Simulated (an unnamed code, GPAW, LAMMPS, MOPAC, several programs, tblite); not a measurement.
# Many methods on one cell: SiO2 (2H monolayer)

SiO2 (2H monolayer), relaxed with r2SCAN in the unnamed code, was computed with several methods. In-plane lattice: a = 2.599 Å, b = 2.599 Å, γ = 120.0°; thickness between the outer nuclei 2.14 Å. Si is surrounded by 6 O at 1.84 Å; O is surrounded by 3 Si at 1.84 Å. Note: simulated data, non-magnetic, for a generated structure that need not be the stable one.

```xyz
3
Lattice="2.5990 0.0000 0.0000 -1.2995 2.2508 0.0000 0.0000 0.0000 28.1291" Properties=species:S:1:pos:R:3 pbc="T T F"
Si    0.0000    1.5005    9.0000
O     1.2995    0.7503   10.0700
O     1.2995    0.7503    7.9300
```
Periodic in the plane only; c spans the vacuum.

Gaps and times are for a single point on this cell. Times are rough, from shared hosts (Arm Neoverse N1), and each method has its own mesh and cell size. PM6 (MOPAC), PM7 (MOPAC), GFN1-xTB (tblite), GFN2-xTB (tblite) treat a cluster of cells at its zone centre, which samples few k points: where these miss a band edge, the gap comes out too large for that reason alone. Gaps from k meshes are read at a limited set of points (mesh, symmetry points, PBE's band edges), so each method's own least gap may be somewhat smaller. Force fields have no electrons; where one was fitted to this phase, its volume and modulus reflect the fit. xTB and the PM methods were fitted mostly to molecules, and can miss a solid's gap by electronvolts. Minimal bases can be far off for gaps. GLLB-SC's gap includes the derivative discontinuity. d marks a direct gap, i an indirect one (no mark: not told apart), a dash a value that wasn't computed or didn't pass its checks.

```
                              method              kind  gap (eV)  atoms computed  processor time
         SiO.1997.vashishta (LAMMPS)       force field         –               3
                SiO.tersoff (LAMMPS)       force field         –               3
                   GFN1-xTB (tblite)     tight binding      4.79              48
                         PM6 (MOPAC)    semi-empirical      8.41              48
                   GFN2-xTB (tblite)     tight binding      6.16              48
                         PM7 (MOPAC)    semi-empirical      8.27              48
light PBE (260 eV and a coarse mesh)  light plane-wave    3.45 i               3           2.9 s
              PBE/single zeta (GPAW)       small basis    2.04 i               3
                                 PBE         semilocal    3.51 i               3            12 s
                      GLLB-SC (GPAW)   model potential      6.16               3
                              r2SCAN         semilocal    4.27 i               3            29 s
```

Against r2SCAN (4.27 eV) and with closed or daggered gaps left aside, the nearest gap at the points sampled is that of GFN1-xTB (tblite) (+0.52 eV) and the farthest that of PM6 (MOPAC) (+4.14 eV). r2SCAN is only a yardstick of convenience: semilocal gaps usually lie below measured ones, which GLLB-SC and hybrids aim to mend.

Relaxed on its own, the cell leaves this structure with SiO.1997.vashishta (LAMMPS), SiO.tersoff (LAMMPS), so no volume is listed.
